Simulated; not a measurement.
**Ionic part of the dielectric constant of Au₂S, mode by mode**

These are results of an electronic-structure code, DFT PBE, scalar-relativistic, plane waves, PAW, not measurements. Settings: 420 eV plane-wave cutoff, Γ-centred 4×4×4 mesh, fixed occupations. No spin polarisation. Phonons by linear response, acoustic sum rule imposed.

Space group Fd-3m (No. 227), cubic, a = 10.615 Å. S is surrounded by 4 Au at 2.30 Å; Au is surrounded by 2 S at 2.30 Å.

The cell was found from a structure generator's guess, not taken from experiment. Spin–orbit coupling is left out, which matters for heavy elements.

The primitive cell has V = 298.98 Å³ and ε∞,xx = 3.198. Each polar mode adds Δε = (4.92064×10⁷/V)·S/ν² along x, with S its oscillator strength in e²/amu, ν in cm⁻¹ and V in Å³.

Q: From these modes, find each Δε and ε0,xx.
```tsv
ν (cm⁻¹)	S_xx (e²/amu)
91.35	0.00867
388.49	0.00512
```

A:
```
ν (cm⁻¹)    Δε
   91.35  0.17
  388.49  0.01
```

The sum is 0.18, so ε0,xx = 3.38; the run's tensor has 3.37.

Q: Where do the longitudinal modes lie for a wave vector along x?

A: At 93.75, 388.83 cm⁻¹. The Lyddane–Sachs–Teller product Π(ν_LO/ν_TO)² = 1.06 agrees with ε0/ε∞ = 1.06.

Run time: the PBE phonon run behind this needed 83 s (wall time) on 3 threads of Intel Xeon at 2.7 GHz, with a peak memory of 2 GiB. Launch command: `dft run input.yaml --threads 3 --pin off --max-ram 7680MiB --backend cpu --events-out ev --progress --plain --runs-dir out`. The host was shared, so the time is rough. The program was a development build.
